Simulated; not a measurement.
AgF (zincblende), relaxed with r2SCAN: 4 runs in a PAW code, each a construction of maximally localised Wannier functions. The symmetry is F-43m (No. 216, cubic); conventional cell a = 5.348 Å, 19.12 Å³ an atom. Around Ag lie 4 F at 2.32 Å; around F lie 4 Ag at 2.32 Å. The calculation is spin-unpolarised, and the structure need not be a phase that has been made.

```yaml
crystal:
  lattice:
    - [0.00000, 2.67418, 2.67418]
    - [2.67418, 0.00000, 2.67418]
    - [2.67418, 2.67418, 0.00000]
  atoms:
    - { symbol: Ag, position: [0.00000, 0.00000, 0.00000] }
    - { symbol: F, position: [0.25000, 0.25000, 0.25000] }
```

Windows count from the top of the filled bands; a dash means that no such window was set (without an outer window there is no disentanglement).

```csv
functional,SCF mesh,trial orbitals,functions,mesh,window (eV),frozen (eV),Ω total (Å²),Ω invariant (Å²),largest spread (Å²),least projectability,"interpolation miss of the model's filled bands (eV, to the nearest computed level)"
PBE,6×6×6,"F s, F p",4,4×4×4,–,–,3.85,3.64,0.96,0.60,0.013
PBE,6×6×6,"F s, F p",4,8×8×8,–,–,4.15,3.97,1.04,0.60,0.000
HSE06,6×6×6,"F s, F p",4,6×6×6,–,–,4.15,3.96,1.04,0.58,–
HSE06,6×6×6,Ag d,5,6×6×6,–,–,6.42,6.25,1.46,0.58,–
```

A dash in the last column means that the miss wasn't evaluated.

For F s, F p with PBE the spread goes 3.85 Å² (4×4×4), 4.15 Å² (8×8×8).

Spin-orbit coupling is left out.

Time and hardware: 4 timed runs behind this (inputs of 2 atoms) took 1.1 to 42 s of wall time each, on 4 threads of Arm Neoverse V1. Launch command: `dft run input.yaml --threads 4 --pin off --max-ram 3686MiB --backend cpu --events-out ev --progress --plain --runs-dir out`. The hosts were shared with other jobs. The program was a development build.
